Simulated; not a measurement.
Field gradients at the nuclei in V₂O₃ under strain

The cell is an entry of the Crystallography Open Database (COD), relaxed with PBE at fixed cell and then changed (z stretched by 1 %, ions relaxed).

```
V O
1.0
     4.30481   -2.50135    0.00000
     4.30481    2.50135    0.00000
    -3.01759    0.00000    4.69636
V O
4 6
Direct
  0.16141 0.65806 0.97462
  0.34194 0.83859 0.52538
  0.83859 0.34194 0.02538
  0.65806 0.16141 0.47462
  0.92650 0.75163 0.24762
  0.24837 0.07350 0.25238
  0.07350 0.24837 0.75238
  0.75163 0.92650 0.74762
  0.42857 0.57143 0.75000
  0.57143 0.42857 0.25000
```

Atom numbers follow the list; atoms alike are taken as one site, whose name carries the number of the first.

Level of theory: DFT, PBE, plane waves and PAW, scalar-relativistic, collinear spin, 420 eV cutoff, Γ-centred 9×9×8 k-points, Fermi–Dirac smearing 0.05 eV. Start moments as typed (μB): 2 on each V, none on the rest.

C_Q = eQV_zz/h, which is 24.18 MHz for Q = 1 b and V_zz = 10²¹ V/m²; η = (V_xx − V_yy)/V_zz. ν_Q = 3|C_Q|/[2I(2I − 1)].

⁵¹V: I = 7/2, Q = -52.00 mb; O-17: I = 5/2, Q = -25.58 mb. Quadrupole moments are those of Pyykkö's year-2017 table.

Problem. What field gradients does the calculation give at each kind of site?

Solution. 

```tsv
site	atoms (order as listed)	first shell	C_Q (MHz)	η	ν_Q (MHz)
V	1, 2, 3, 4	6 O at 1.98–2.09 Å	2.00	0.74	0.143
O5	5, 6, 7, 8	4 V at 1.98–2.09 Å	2.35	0.23	0.352
O9	9, 10	4 V at 2.00–2.06 Å	2.65	0.10	0.398
```

Runs of this kind can end above the lowest electronic state. With no gap above 0.1 eV, as in a metal, the gradients converge slowly in k; expect changes of a tenth or more on a denser mesh. Semilocal functionals can leave a metal where correlation in the d or f shell opens a gap in the real compound, and that would change the values at and beside V. At this changed cell the PBE pressure is -7 GPa. Measured V2O3 orders antiferromagnetically, but in this run all moments are parallel, as the start or the cell imposes: fields and spin densities carried over to other atoms belong to this order alone, and gaps, moments and gradients can differ too.

The relaxation (3 steps) took 81 s of wall time (5.1 min of CPU time) and 2.1 GiB at its peak, on 4 threads of Intel Xeon Platinum 8488C (Sapphire Rapids) (x86_64; 16 cores open to the job, memory cap 8.0 GiB, no GPU), a shared host with a load of 0.3 a core.
